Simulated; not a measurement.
Ta₂O₅: Field gradients at the nuclei

The cell is an entry of the Crystallography Open Database (COD), ions relaxed with PBE at fixed cell.

Space group Pccm (No. 49); a = 3.6770, b = 6.2170, c = 7.7940 Å.

```csv
site,Wyckoff,site symmetry,x,y,z
Ta1,2b,..2/m,0.5000,0.5000,0.5000
Ta3,2a,..2/m,0.0000,0.0000,0.5000
O5,4q,..m,0.9986,0.6780,0.5000
O9,2h,222,0.5000,0.5000,0.7500
O11,2d,..2/m,0.5000,0.0000,0.5000
O13,2e,222,0.0000,0.0000,0.7500
```

One atom of each set is listed.

All values are calculated (DFT, r2SCAN, plane waves and PAW, scalar-relativistic, 500 eV cutoff, Γ-centred 7×4×3 k-points, Fermi–Dirac smearing 0.02 eV), not measured.

Conventions: |V_zz| ≥ |V_yy| ≥ |V_xx|, η = (V_xx − V_yy)/V_zz, C_Q = eQV_zz/h. ν_Q = 3|C_Q|/[2I(2I − 1)].

¹⁸¹Ta: I = 7/2, Q = 3170 mb; O-17: I = 5/2, Q = -25.58 mb. Nuclear quadrupole moments: year-2017 set (Pyykkö).

Q: What field gradients does the calculation give at each kind of site?

A: 

```tsv
site	atoms	first shell	C_Q (MHz)	η	ν_Q (MHz)
Ta1	2	6 O at 1.95–2.15 Å	5563	0.73	397
Ta3	2	6 O at 1.84–2.00 Å	3609	0.99	258
O5	4	3 Ta at 2.00–2.15 Å	-4.11	0.51	0.617
O9	2	2 Ta at 1.95 Å, angle 180°	1.85	0.62	0.277
O11	2	2 Ta at 1.84 Å, angle 180°	-4.30	0.02	0.646
O13	2	2 Ta at 1.95 Å, angle 180°	1.54	0.12	0.231
```

At this cell the r2SCAN pressure is 2.6 GPa (principal stresses up to 12 GPa in size), so it isn't the equilibrium cell of r2SCAN. The entry's cell may itself be off. This high-symmetry form of Ta2O5 is unstable when cold, to bending of the straight metal–oxygen–metal chains of this idealised model. The symmetry of the cell holds that distortion back, wholly or in part, and it would change the field gradients, the more the larger the distortion. Without spin–orbit coupling the gradients at and beside Ta can be off by some per cent, at some sites by more. With these PAW files V_zz is typically within 2 to 3 % of all-electron values, but misses above 10 % occur on Ta. Where η is near 1 the sign of V_zz means little.

The run took 15 s of wall time (57 s of CPU time) and 1.1 GiB at its peak, on 4 threads of Arm Neoverse V1 (aarch64; 8 cores open to the job, memory cap 8.0 GiB, no GPU), a shared host with a load of 0.3 a core.
